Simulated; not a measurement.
Two states of MnNbPF

```xyz
8
Lattice="3.7891 0.0027 -0.0048 0.0027 3.7857 -0.0014 -0.0110 -0.0032 8.5998" Properties=species:S:1:pos:R:3 pbc="T T T"
Nb    0.8356    0.7643    2.9660
Nb    2.9105    2.8217    5.6813
Mn    1.2297    2.7903    8.1996
Mn    2.7007    1.0176    0.0354
P     2.8361    2.9243    1.1642
P     1.1087    0.8634    7.3322
F     0.7683    2.9360    4.4495
F     2.7650    1.0028    4.1957
```

Single point with r2SCAN, with U_eff = 3.97 eV on Mn d (atomic projectors). Cutoff 500 eV, PAW datasets, 5×5×2 (shifted by 0, 0.5, 0.5 steps) k mesh, fermi-dirac filling (width 0.1 eV).

State A: Nb1 down, Nb2 up, Mn3 down, Mn4 up (collinear spin). State B: Nb1 down, Nb2 down, Mn3 up, Mn4 up (collinear spin).

Compare the two self-consistent states.

State A is lower by 25.0 meV an atom at zero smearing; in free energy at this smearing B lies +23.6 meV an atom from A.

```
state  free energy (meV/atom)  largest moment in a small sphere (μB)  net moment (μB/cell)  gap on mesh (eV)  pressure (GPa)  largest force (eV/Å)
    A                     0.0                                   3.22                  0.11             metal            13.0                  7.47
    B                    23.6                                   3.13                  2.42             metal            10.0                  7.55
```

Origin: a cell with some sites substituted, so it need not be a known compound. Caveats: another magnetic order, which this cell may not hold, can open a gap; the k mesh is coarse if the cell is a metal; atoms or cell far from equilibrium.

Time and hardware: of two timed runs behind this (inputs of 8 atoms), the shorter took 2.2 min of wall time and the longer 2.4 min, on one thread (processor not recorded). The program was a development build.
